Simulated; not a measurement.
Computed with DFT PBE, scalar-relativistic, plane waves, PAW. All cells share a 420 eV cutoff and Γ-centred k meshes spaced at most about 0.3 Å⁻¹ (about 0.25 or finer for metals, 2π included). No spin polarisation.

Temperature and zero-point effects are left out.

Question: Order these relaxed structures of B4C3 by energy, lowest first, with the energy over the lowest of them.
1.

```
CELL_PARAMETERS angstrom
6.82719 0.00000 0.00000
-3.41359 5.91252 0.00000
0.00000 0.00000 2.73338
ATOMIC_POSITIONS crystal
B 0.66667 0.33333 0.75000
B 0.33333 0.66667 0.25000
B 0.67512 0.98228 0.75000
B 0.69285 0.67512 0.25000
B 0.98228 0.30715 0.25000
B 0.01772 0.69285 0.75000
B 0.32488 0.01772 0.25000
B 0.30715 0.32488 0.75000
C 0.84876 0.24960 0.75000
C 0.59915 0.84876 0.25000
C 0.24960 0.40085 0.25000
C 0.75040 0.59915 0.75000
C 0.40085 0.15124 0.75000
C 0.15124 0.75040 0.25000
```

2.

```
CELL_PARAMETERS angstrom
4.53806 0.00000 0.00000
0.00000 4.53806 0.00000
0.00000 0.00000 4.53806
ATOMIC_POSITIONS crystal
B 0.25000 0.25000 0.25000
B 0.25000 0.75000 0.75000
B 0.75000 0.75000 0.25000
B 0.75000 0.25000 0.75000
B 0.75000 0.75000 0.75000
B 0.75000 0.25000 0.25000
B 0.25000 0.25000 0.75000
B 0.25000 0.75000 0.25000
C 0.25000 0.00000 0.50000
C 0.50000 0.75000 0.00000
C 0.75000 0.00000 0.50000
C 0.50000 0.25000 0.00000
C 0.00000 0.50000 0.75000
C 0.00000 0.50000 0.25000
```

Answer: 1 (0 meV/atom), 2 (901 meV/atom). Forms: cell 1 P6_3/m; cell 2 Pm-3n. Counting C atoms around B (those within 1.25 times the shortest such distance or 1.15 times the sum of covalent radii): cell 1 has B 3; cell 2 has B 3. Both come from invented guesses. Even the lowest of the cells shown lies +0.13 eV/atom against the elements.

Cells relaxed within their symmetry can be saddle points. Some types were kept out of the candidates beforehand, so the set may lack a known form.
